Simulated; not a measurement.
input.yaml

```yaml
crystal:
  lattice:
    - [2.7296425453, 0.0, 0.0]
    - [-1.3648212726, 2.3639397875, 0.0]
    - [0.0, 0.0, 8.9011786347]
  atoms:
    - { symbol: Rh, position: [0.0, 1.0, 0.0] }
    - { symbol: Rh, position: [0.0, 1.0, 0.5] }
    - { symbol: Rh, position: [0.3333333333, 0.6666666667, 0.25] }
    - { symbol: Rh, position: [0.6666666667, 0.3333333333, 0.75] }
hamiltonian:
  xc: rpbe
  pseudopotentials:
    kind: paw
    paw:
      Rh: "pseudopotentials/Rh.paw"
basis:
  ecutwfc: 420
  fft_grid_basis: typed
kpoints:
  mp_grid: { grid: [17, 17, 5], shift: [0, 0, 0] }
magnetization:
  spin_polarized: false
scf:
  occupations: { method: fermi_dirac, width: 0.1 }
output:
  write_density: true
  write_potential: true
  elf: true
  volumetric_format: npy
```

and its output:

```
Engine: dft, aarch64-unknown-linux-gnu
Pseudopotentials: kind: paw
Pseudopotential: Rh, paw, valence charge 17, recommended cutoff 420 eV (normal) 
Functional definition: RPBE
  parameter kappa = 0.804
  parameter beta = 0.06672455060314922
  exchange = rpbe_x(kappa = kappa, mu = beta*pi^2/3)
  correlation = pbe_c(beta = beta)
Crystal: 4 atoms, lattice volume = 57.437 Å³
Basis set: ecut = 420 eV, 1151 PW (Γ)
Bands: 41, of which v1, the nominal top of the filled ones, is band 34 counted from 1 (33 counted from 0)
Symmetry: 24 space group operations
Space group: P63/mmc (ITA 194), of the structure as read, at distance tolerance 3.9e-5 Å
k-points: 99 of 1445
Non-local potential: Rh, projectors of the file, l = 0: 3, l = 1: 2, l = 2: 2, l = 3: 1
PAW form: soft (Blöchl's): semilocal exchange-correlation on the pseudo side does not see the compensation charge
PAW frozen core: Rh, regenerated for the run's functional, and the local potential with it (the file was generated under x = pbe(κ = 0.804, μ = 0.2195149727645171), c = pbe(β = 0.06672455060314922))
PAW one-centre angular grid: Rh, 590 points (default); XC on 64 Gauss nodes
Initial density: superposition of atomic densities (neutral atoms: chi_scale 0, normalization atom), corrected by the library's trained network
Initial wavefunctions: pseudopotential atomic-orbital guess
Functional: x = rpbe, c = pbe(β = 0.06672455060314922)
SCF iter   1: F=—  HF=-25641.518120 eV  |F-HF|=—  |Δ(HF+E_count)|=         —  Δρ=6.81e-3  dr2=1.18e-2  ethr=1.77e-3  ⟨swp⟩=5.5  Hψ=13022  notcnv=0  defer=11
SCF iter   2: F=—  HF=-25641.519664 eV  |F-HF|=—  |Δ(HF+E_count)|=   1.54e-3  Δρ=3.42e-3  dr2=2.23e-3  ethr=1.74e-5  ⟨swp⟩=2.1  Hψ=6515  notcnv=0  defer=11
SCF iter   3: F=—  HF=-25641.520280 eV  |F-HF|=—  |Δ(HF+E_count)|=   6.16e-4  Δρ=7.17e-4  dr2=9.10e-5  ethr=3.29e-6  ⟨swp⟩=2.1  Hψ=5656  notcnv=0  defer=11
SCF iter   4: F=—  HF=-25641.520364 eV  |F-HF|=—  |Δ(HF+E_count)|=   8.36e-5  Δρ=8.94e-5  dr2=1.69e-6  ethr=1.34e-7  ⟨swp⟩=2.0  Hψ=5710  notcnv=0  defer=11
SCF iter   5: F=—  HF=-25641.520364 eV  |F-HF|=—  |Δ(HF+E_count)|=   3.87e-7  Δρ=2.14e-5  dr2=2.17e-7  ethr=2.49e-9  ⟨swp⟩=2.1  Hψ=7398  notcnv=0  defer=11
SCF iter   6: F=-25641.520364 eV  HF=-25641.520364 eV  |F-HF|=6.04e-10  |Δ(HF+E_count)|=   3.19e-8  Δρ=4.30e-6  dr2=7.35e-9  ethr=1.47e-10  ⟨swp⟩=3.1  Hψ=8462  notcnv=0
SCF 1 converged in 6 iterations: F = -25641.520364 eV  dr2 = 7.35e-9
SCF converged after 6 iterations
Free energy (F): -25641.520364 eV
Harris-Foulkes:  -25641.520364 eV  (|F-HF|=6.04e-10)
Internal energy: -25641.311207 eV  (E = F + TS)
E sigma→0 (E₀):  -25641.415786 eV
Entropy (-TS):   -0.209157 eV (-52.289 meV/atom)
Fermi energy:    21.281682 eV
--- Per-component energies (eV) ---
  E_band       = -406.049984
  E_kinetic    = 2289.127683
  E_local      = -6465.901586  (includes V_loc(G=0)·N_el)
  E_nonlocal   = 1415.188960
  E_hartree    = 2274.539532
  E_xc         = -886.852355
  E_vxc        = -1111.827247  (∫ρ·V_xc dr)
  E_paw        = -14376.905507  (= ΣΔE_a)
  E_vpaw       = -1081.720045  (= ΣTr[D̂ρ^β])
  E_aug_tail   = 0.003602  (compensation charges beyond the density's cutoff)
  E_ewald      = -9890.095092
  E_core_change = -0.416443  (= ΣΔE_core)
  E_smearing   = -0.209157  (= −TS)
  E_closure    = 0.000000  (closes the sum)
  Σ components = -25641.520364   (vs F -25641.520364, Δ=0.00e0)
--- Band table (eV; the first three rows and the last of 99) ---
  k-point 0: bands = ["-57.4809", "-57.4378", "-57.4300", "-57.3865", "-25.6381", "-25.3275", "-25.3257", "-25.0933", "-25.0933", "-25.0552", "-25.0552", "-25.0421", "-25.0421", "-25.0056", "-25.0037", "-25.0037", "13.6465", "15.3984", "15.4098", "15.5102", "18.2740", "18.3041", "18.3278", "18.3278", "18.3666", "18.3666", "18.3967", "18.7302", "18.7302", "18.8283", "18.8283", "19.9262", "19.9262", "20.4845", "20.4845", "20.9483", "20.9483", "21.6739", "21.6739", "22.0712", "29.4906"]
  k-point 1: bands = ["-57.4786", "-57.4489", "-57.4188", "-57.3888", "-25.6230", "-25.4239", "-25.2284", "-25.0912", "-25.0912", "-25.0638", "-25.0638", "-25.0334", "-25.0334", "-25.0215", "-25.0058", "-25.0058", "13.7438", "14.9675", "15.5330", "15.6240", "18.0954", "18.3544", "18.3544", "18.3574", "18.3975", "18.3975", "18.6856", "18.6856", "18.7784", "18.7784", "18.8597", "19.9876", "19.9876", "20.4278", "20.4278", "21.0380", "21.0380", "21.6151", "21.6151", "21.6894", "29.9876"]
  k-point 2: bands = ["-57.4720", "-57.4617", "-57.4059", "-57.3955", "-25.5793", "-25.5108", "-25.1391", "-25.0850", "-25.0850", "-25.0755", "-25.0755", "-25.0676", "-25.0217", "-25.0217", "-25.0121", "-25.0121", "14.0262", "14.4597", "15.5911", "15.6479", "18.1363", "18.2547", "18.4243", "18.4243", "18.4627", "18.4627", "18.6071", "18.6071", "18.6653", "18.6653", "19.7585", "20.1330", "20.1330", "20.2958", "20.2958", "20.7908", "21.2388", "21.2388", "21.4548", "21.4548", "31.2299"]
  k-point 98: bands = ["-57.3693", "-57.3690", "-57.3604", "-57.3601", "-25.5002", "-25.4950", "-25.4753", "-25.4549", "-25.3906", "-25.3734", "-25.3537", "-25.3283", "-25.2004", "-25.1732", "-25.1593", "-25.1518", "16.4109", "16.4306", "16.9076", "16.9592", "17.1872", "17.2515", "17.4422", "17.5498", "18.2658", "18.3263", "18.3732", "18.4757", "19.5774", "19.6314", "20.3024", "20.3723", "21.3312", "21.4430", "21.6334", "21.6729", "27.3363", "27.4562", "28.0807", "28.1101", "29.1254"]
```

Timing: the run behind this (4 atoms in its input) needed 3.9 s of wall time on 2 threads of Arm Neoverse V2. The host was shared, so the time is rough. The program was a development build.
